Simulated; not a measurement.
# Energy ranking of RuBrCl₄ structures

The calculation used DFT PBE, scalar-relativistic, plane waves, PAW. Settings: cutoff 420 eV, Γ-centred meshes spaced at most about 0.3 Å⁻¹, and about 0.25 Å⁻¹ or finer for metals (2π included), Gaussian smearing. Spin is collinear in cells that carry moments; the others ran without spin or lost their moments.

The zero of energy is the elements' standard structures at the same level (Cl₂ as a molecule); no fitted shifts are applied. The references include crystalline Br.

All energies are static (0 K, no zero-point motion). The comparison covers the computed candidates alone. No dispersion correction is applied, so the spacing and binding between layers, chains or molecules are poorly described (P-43m, P4/mmm), and this can change margins and order among such cells. In P-43m an odd number of electrons in the primitive cell allows no gap without spin; a larger cell or a magnetic state could open one. The reference form of Br is held partly by dispersion forces, which this level lacks. The magnetic state reached may not be the lowest.

Invented guesses were relaxed alike, and ends that match in structure, energy and magnetic state were merged. ΔE counts from the first row. Coordination counts Br or Cl atoms around Ru (for each partner element, those within 1.25 times its shortest distance or 1.15 times the sum of covalent radii, where it is the nearest in units of that sum or under 1.3; the shortest distance is added where it is long for a bond). The ends were matched against large subsets of the Crystallography Open Database and the Materials Project, so a missing match doesn't prove that a structure is unreported.

| # | reached from | type and space group | atoms | Å³/atom | coordination | ΔE (meV/atom) | gap on mesh (eV) | moments | in databases |
| --- | --- | --- | --- | --- | --- | --- | --- | --- | --- |
| 1 | H4BrN type (P-43m) | P-43m (No. 215) | 6 | 36.0 | Ru 4 | 0 | 0.00 | none | no match |
| 2 | CePrO4 type (P4/mmm) | P4/mmm (No. 123) | 6 | 28.6 | Ru 8 | 273 | 0.00 | parallel, 0.8 μB | no match |
| 3 | Be4AlNi type (F-43m) | F-43m (No. 216) | 6 | 22.4 | Ru 4 from 3.5 Å | 1256 | 0.00 | parallel, 3.3 μB | no match |

The lowest: Space group P-43m (No. 215), cubic, a = 5.997 Å. Ru has 4 Cl at 2.18 Å; Br is surrounded by 4 Cl at 3.01 Å; Cl has 1 Ru at 2.18 Å and 1 Br at 3.01 Å. Its energy over the elements is −0.22 eV/atom. A negative formation energy is needed for stability but isn't enough: competing phases decide. An observed structure of this formula, if there is one, may be missing.

Space group P-43m (No. 215). a = 5.997 Å, b = 5.997 Å, c = 5.997 Å, α = 90.00°, β = 90.00°, γ = 90.00°
```tsv
atom	site	symmetry	x	y	z
Ru	1a	-43m	0.0000	0.0000	0.0000
Br	1b	-43m	0.5000	0.5000	0.5000
Cl	4e	.3m	0.2103	0.2103	0.2103
```

The second: Space group P4/mmm (No. 123), tetragonal, a = 4.119 Å, c = 10.118 Å. Ru has 8 Cl at 2.50 Å; around Cl lie 2 Ru at 2.50 Å, 5 Cl at 2.83–2.91 Å, 8 Cl at 4.06–4.12 Å and 2 Br at 4.18 Å; around Br lie 4 Br at 4.12 Å and 8 Cl at 4.18 Å (long contacts). Counting Br or Cl atoms around Ru, the first has Ru 4 and the second has Ru 8. Cells relaxed within their symmetry can be saddle points.

Space group P4/mmm (No. 123). a = 4.119 Å, b = 4.119 Å, c = 10.118 Å, α = 90.00°, β = 90.00°, γ = 90.00°
```
atom  site  symmetry       x       y       z
  Ru    1a     4/mmm  0.0000  0.0000  0.0000
  Cl    4i      2mm.  0.5000  0.0000  0.8599
  Br    1d     4/mmm  0.5000  0.5000  0.5000
```

Some candidate types were left out of the draw beforehand, so a known form may be missing.
